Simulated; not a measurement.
Rb₂S (antifluorite): gap against strain (xy shear, engineering strain (angle))

Rb₂S in the antifluorite structure, relaxed with r2SCAN, then strained (xy shear, engineering strain (angle); angles, axes as in the cell below) with the atoms relaxed again within the symmetry that is left. The symmetry is Fm-3m (No. 225, cubic); conventional cell a = 7.769 Å, 39.08 Å³ an atom. S has 8 Rb at 3.36 Å; Rb has 4 S at 3.36 Å. Calculated for a static, non-magnetic cell.

```yaml
crystal:
  lattice:
    - [0.00000, 3.88448, 3.88448]
    - [3.88448, 0.00000, 3.88448]
    - [3.88448, 3.88448, 0.00000]
  atoms:
    - { symbol: S, position: [0.00000, 0.00000, 0.00000] }
    - { symbol: Rb, position: [0.25000, 0.25000, 0.25000] }
    - { symbol: Rb, position: [0.75000, 0.75000, 0.75000] }
```

Gaps are the least over each mesh (PBE 6×6×6, r2SCAN 6×6×6 when unstrained) and the special points, which keep their unstrained names; stress is the change from the unstrained cell, compression positive.

| strain (%) | gap, PBE (eV) | gap, r2SCAN (eV) | edges, r2SCAN | xy stress, r2SCAN (GPa) | energy rise, r2SCAN (meV/atom) |
| --- | --- | --- | --- | --- | --- |
| -5.19 | 1.991 | 2.337 | X → Γ | +0.35 | 2.2 |
| -0.34 | 2.014 | 2.360 | X → Γ | +0.03 | 0.0 |
| 0.0 | 2.015 | 2.361 | X → Γ | 0.00 | 0.0 |
| +2.68 | 2.004 | 2.349 | X → Γ | -0.18 | 0.6 |

Timing: 11 timed runs behind this (inputs of 3 atoms) took 1.8 to 28 s of wall time each (median 4.9 s), on 2 to 4 threads of Arm Neoverse N1 or Intel Xeon Platinum 8375C (Ice Lake), where recorded. For example: PBE band structure, 2.6 s on 2 threads; r2SCAN relaxation, 14 s on 2 threads. The times give a sense of scale, and aren't a controlled comparison. Some hosts were shared, so the times are rough. The program was a development build.
